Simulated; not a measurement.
# BePt: convergence with k mesh

The system is BePt.

```
Be Pt
1.0
     0.00000    2.28249    2.28249
     2.28249    0.00000    2.28249
     2.28249    2.28249    0.00000
Be Pt
1 1
Direct
  0.01520 0.01574 0.97235
  0.49480 0.48182 0.51317
```

The cell was built by a generator and needn't be a form met in nature.

The cell isn't the ideal one: atoms moved at random, drawn with an rms of 0.05 Å.

```yaml
Program: an electronic-structure code
Task: convergence study
Functional: r2SCAN
Potentials_or_basis: PseudoDojo standard (PBE files)
Cutoff: 1197 eV
Density_cutoff: 4789 eV
k_mesh: 3 × 3 × 3
Occupations: cold, width 0.05 eV
Spin: no spin polarisation
```

These are the settings of the first run; the series varies k mesh, with any setting tied to it.

Hardware: 2 threads of Arm Neoverse V1 (shared host).

Task: The values tried are 3 × 3 × 3, 4 × 4 × 4, 5 × 5 × 5, 6 × 6 × 6, 7 × 7 × 7, 9 × 9 × 9, 11 × 11 × 11, 14 × 14 × 14, 16 × 16 × 16, loosest first. From which on does the energy stay within 1 meV/atom of the tightest run that finished?

Result: From 9 × 9 × 9 on.

```tsv
k mesh	energy less the tightest run, at zero smearing (meV/atom)	pressure (GPa)	largest force (eV/Å)	gap on the mesh (eV)	SCF cycles	CPU time (s)	peak memory (GiB)
3 × 3 × 3	-305.31	3.07	0.814	2.754	8	11	0.46
4 × 4 × 4	59.51	11.94	0.658	0.000	7	15	0.5
5 × 5 × 5	-12.99	8.66	0.751	0.240	10	34	0.53
6 × 6 × 6	17.07	10.31	0.693	0.000	8	40	0.57
7 × 7 × 7	-5.74	9.10	0.768	0.261	9	68	0.62
9 × 9 × 9	0.00	9.71	0.773	0.000	7	100	0.82
11 × 11 × 11	-0.37	9.53	0.768	0.000	7	190	1.1
14 × 14 × 14	0.70	9.64	0.758	0.000	7	380	1.9
16 × 16 × 16	0.00	9.60	0.760	0.000	7	560	2.6
```

Against the tightest run, the pressure stays within 0.1 GPa from 11 × 11 × 11 on; the largest force stays within 0.005 eV/Å from 14 × 14 × 14 on; the gap on the mesh stays within 0.01 eV from 9 × 9 × 9 on. Meshes of other sizes hit other points, so gaps and Fermi surfaces needn't settle smoothly. The tightest run that finished is the yardstick and may itself not be fully converged.

Caveat, for the tightest run too: the meta-GGA runs on potentials made for a GGA; the potentials were made for another functional, which shifts forces and pressure. The run has no spin-orbit coupling, so splittings on Pt are missing.
